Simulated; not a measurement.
## Energy ranking of Ga2PdS2 structures

Theory: DFT PBE, scalar-relativistic, plane waves, PAW. Settings: cutoff 420 eV, Γ-centred meshes spaced at most about 0.3 Å⁻¹, and about 0.25 Å⁻¹ or finer for metals (2π included), Gaussian smearing. No spin polarisation.

The zero of energy is the elements' standard structures at the same level; no fitted shifts are applied.

Temperature and zero-point effects are left out. Only the structures computed here compete, so a lower one can exist. For metals, differences of a few meV/atom aren't resolved. Weakly bound directions are ill-defined at this level, which has no dispersion term (P-1, P-3m1, R-3m, I4/mmm), and this can change margins and order among such cells. The reference form of S is held partly by dispersion forces, which this level lacks.

Invented guesses were relaxed alike, and ends that match in structure were merged. ΔE counts from the first row. Coordination counts S atoms around Ga and Pd (those within 1.25 times the shortest such distance or 1.15 times the sum of covalent radii, 1.27 where that leaves under three; a plus sign parts nearer from farther groups; the shortest distance is added where it exceeds 1.18 times the sum of covalent radii; a slash parts the counts of unlike sites). The ends were matched against large subsets of the Crystallography Open Database and the Materials Project, so a missing match doesn't prove that a structure is unreported.

```csv
#,reached from,type and space group,atoms,Å³/atom,coordination,ΔE (meV/atom),gap on mesh (eV),in databases
1,"a relaxed cell, shaken at random and relaxed again",P-1 (No. 2),10,21.5,"Ga 3, Pd 1+1",0,0.00,no match
2,Na2PtC2 type (P-3m1),P-3m1 (No. 164),5,21.1,"Ga 3, Pd 2 from 3.0 Å",3,0.00,no match
3,a cell proposed by chemical analogy,R-3m (No. 166),5,20.8,"Ga 3, Pd 6 from 3.6 Å",52,0.00,no match
4,random cell,Cm (No. 8),5,19.8,"Ga 2/3, Pd 3",115,0.00,no match
5,a cell proposed by chemical analogy,I4/mmm (No. 139),5,19.8,"Ga 4, Pd 2",181,0.00,no match
6,random cell,Pmmn (No. 59),10,21.5,"Ga 2, Pd 3",230,0.00,no match
7,MnB2W2 type (P4/mbm),P4/mbm (No. 127),10,19.2,"Ga 2, Pd 4",276,0.00,no match
8,random cell,Amm2 (No. 38),5,21.5,"Ga 4, Pd 3",296,0.00,no match
```

The first two are tied within the noise. The first: Space group P-1 (No. 2), triclinic, a = 3.525 Å, b = 6.105 Å, c = 9.983 Å, α = 90.3°, β = 90.5°, γ = 90.0°. Around Ga on its first site lie 3 S at 2.39–2.45 Å and 3 Pd at 2.64–2.76 Å; Ga on its second site has 3 S at 2.32–2.35 Å and 3 Pd at 2.62–2.64 Å; around Pd lie 6 Ga at 2.62–2.76 Å, 1 S at 2.69 Å and 1 S at 3.18 Å; S on its first site is surrounded by 3 Ga at 2.32–2.39 Å; S on its second site is surrounded by 3 Ga at 2.35–2.45 Å and 1 Pd at 2.69 Å. Its energy over the elements is −0.49 eV/atom. It lies below the elements, which doesn't yet make it stable against other compounds or structures. An observed structure of this formula, if there is one, may be missing.

```
CELL_PARAMETERS angstrom
3.52460 0.00000 0.00000
-0.00203 6.10502 0.00000
-0.08933 -0.04614 9.98296
ATOMIC_POSITIONS crystal
Ga 0.75240 0.41137 0.16072
Ga 0.25343 0.94548 0.18329
Ga 0.24760 0.58863 0.83928
Ga 0.74657 0.05452 0.81671
Pd 0.25226 0.22499 0.98214
Pd 0.74774 0.77501 0.01786
S 0.25542 0.27627 0.29944
S 0.75624 0.75584 0.28688
S 0.74459 0.72373 0.70056
S 0.24376 0.24416 0.71312
```

The second: Space group P-3m1 (No. 164), trigonal, a = 3.510 Å, c = 9.880 Å. Ga is surrounded by 3 S at 2.37 Å and 3 Pd at 2.67 Å; Pd is surrounded by 6 Ga at 2.67 Å, 2 S at 2.96 Å and 6 Pd at 3.51 Å; around S lie 3 Ga at 2.37 Å and 1 Pd at 2.96 Å. Counting S atoms around Ga and Pd, the first has Ga 3, Pd 1+1 and the second has Ga 3, Pd 2 from 3.0 Å. The first is the arrangement of the second in a distorted form. Cells relaxed within their symmetry can be saddle points.

```
Ga Pd S
1.0
     3.51004    0.00000    0.00000
    -1.75502    3.03979    0.00000
     0.00000    0.00000    9.88030
Ga Pd S
2 1 2
Cartesian
  0.0000 2.0265 8.1421
  1.7550 1.0133 1.7382
  0.0000 0.0000 0.0000
  0.0000 0.0000 6.9215
  0.0000 0.0000 2.9588
```
